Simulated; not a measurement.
Level of theory: DFT, PBE+U (U_eff = 6 eV on X's open shell), scalar-relativistic, collinear spin; plane waves to 420 eV with PAW datasets, 6×6×10 k-mesh, Gaussian smearing of 0.05 eV; PAW files: the program's generated set soft_2.

A compound XP has these computed properties.

- Space group: P4/nmm (No. 129)
- Conventional cell: a = 5.072 Å, b = 5.072 Å, c = 3.456 Å, α = 90.00°, β = 90.00°, γ = 90.00°
- Volume: 22.23 Å³/atom
- Band gap: zero (metallic)
- Density of states at the Fermi level: about 0.2 states/(eV·atom)
- Magnetic state: ferromagnetic
- Site spin moments: X 7.05; P -0.12 μB
- Spin moment of the cell: 14.14 μB
- Bader charges: X 1.50; P -1.50 e
- f electrons (orthogonalised atomic orbitals): X 7.04
- Bulk modulus (Birch–Murnaghan): 59 GPa

Sites: X on 2c, P on 2a.

Q: Which element is X?
A. Eu
B. Sm
C. Tb
D. Gd

A: D. X is Gd, so the compound is GdP.

This is a trial structure: such lanthanide and actinide compounds mostly take the rock-salt structure.

The equation of state has an unusual shape (B0′ outside 2.8 to 7.5), so B0 is less sure. Spin–orbit coupling, which matters for such heavy elements, is left out. The run wasn't fully tested for a lower electronic state. Site moments are of spin, integrated over atomic spheres.

Run times: 8 of the runs behind this (inputs of 4 atoms) needed 52 to 74 s of wall time each (median 62 s), on 2 threads of Arm Neoverse V2. Launch command: `dft run input.yaml --threads 2 --pin off --max-ram 2662MiB --backend cpu --events-out ev --progress --plain --runs-dir out`. The hosts were shared with other jobs. The program was a development build.
